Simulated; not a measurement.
Two states of CaMnO3

```
Mn O Ca
1.0
     3.87735    0.00000    0.00000
     0.00000    3.87735    0.00000
     0.00000    0.00000    7.75470
Mn O Ca
2 6 2
Cartesian
  0.0000 0.0000 0.0000
  0.0000 0.0000 3.8773
  1.9387 0.0000 0.0000
  1.9387 0.0000 3.8773
  0.0000 1.9387 0.0000
  0.0000 1.9387 3.8773
  0.0000 0.0000 1.9387
  0.0000 0.0000 5.8160
  1.9387 1.9387 1.9387
  1.9387 1.9387 5.8160
```

Level: PBE, with U_eff = 4.41 eV on Mn d (all-electron-ortho-atomic projectors); 420 eV; 6×6×3 Γ-centred mesh; gaussian occupations (width 0.0158 eV); the program, fixed geometry.

State A: Mn1 up, Mn2 up (collinear spin). State B: Mn1 up, Mn2 down (collinear spin).

Problem. Which state is lower, and how do they differ?

Solution. They are level within 1 meV an atom.

| state | free energy (meV/atom) | largest moment in a small sphere (μB) | net moment (μB/cell) | gap on mesh (eV) | pressure (GPa) | largest force (eV/Å) |
| --- | --- | --- | --- | --- | --- | --- |
| A | 0.6 | 3.04 | 6.56 | metal | -6.0 | 0.00 |
| B | 0.0 | 3.02 | 0.00 | metal | -6.2 | 0.00 |

Origin: a known structure type with other elements, at an estimated volume, so it need not be a known compound. Caveats: another magnetic order, which this cell may not hold, can open a gap.

Timing: of two timed runs behind this (inputs of 10 atoms), the shorter took 63 s of wall time and the longer 74 s, on 2 threads (processor not recorded). The program was a development build.
